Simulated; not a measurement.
## Structures of Bi2Sb: which is lowest?

Plane-wave DFT with scalar-relativistic PAW potentials, cutoff 420 eV, Γ-centred meshes chosen by cell and gap, Gaussian smearing with energies taken to zero width. Every cell was relaxed (cell and atoms) in a run of its own, within the symmetry of its start. Functional: PBE.

Relaxed structures (starts from databases or built by putting these elements on another compound's sites):
A. Pnnm, 6 atoms in the computed cell, a = 6.493 Å, b = 8.060 Å, c = 4.123 Å; sites (symmetry × multiplicity) Sb ..2/m × 2, Bi ..m × 4; start: built
B. P-3m1, 3 atoms in the computed cell, a = 5.529 Å, c = 3.422 Å; sites (symmetry × multiplicity) Sb -3m. × 1, Bi 3m. × 2; start: built

Rank them by energy. Could pressure change the order?

| structure | group | E − E(lowest) (meV/atom) | V (Å³/atom) | gap on mesh (eV) |
| --- | --- | --- | --- | --- |
| A | Pnnm | 0.0 | 35.96 | 0.00 |
| B | P-3m1 | 19.3 | 30.20 | 0.00 |

A is lowest, 19 meV/atom under B. B is denser by 5.76 Å³/atom, so pressure favours it: ΔE/ΔV, with ΔE in eV and 1 eV/Å³ = 160.2 GPa, gives about 0.5 GPa for equal enthalpy if both cells were rigid, a rough figure since the two compress differently. Other structures may lie lower than all of these, and vibrations aren't counted.

Spin-orbit coupling is left out, which matters for the bands of heavy elements. For Tl, Pb and Bi spin-orbit coupling shifts energies too.

Of two timed runs behind this (PBE cell relaxation; inputs of 3 to 6 atoms), the shorter needed 78 s of wall time and the longer 3.1 min, on one thread of Arm Neoverse V2 or Intel Xeon 6975P-C (Granite Rapids). Launch command: `dft run input.yaml --threads 1 --pin off --max-ram 2560MiB --backend cpu --events-out ev --progress --plain --runs-dir out`. The hosts were shared with other jobs. The program was a development build.
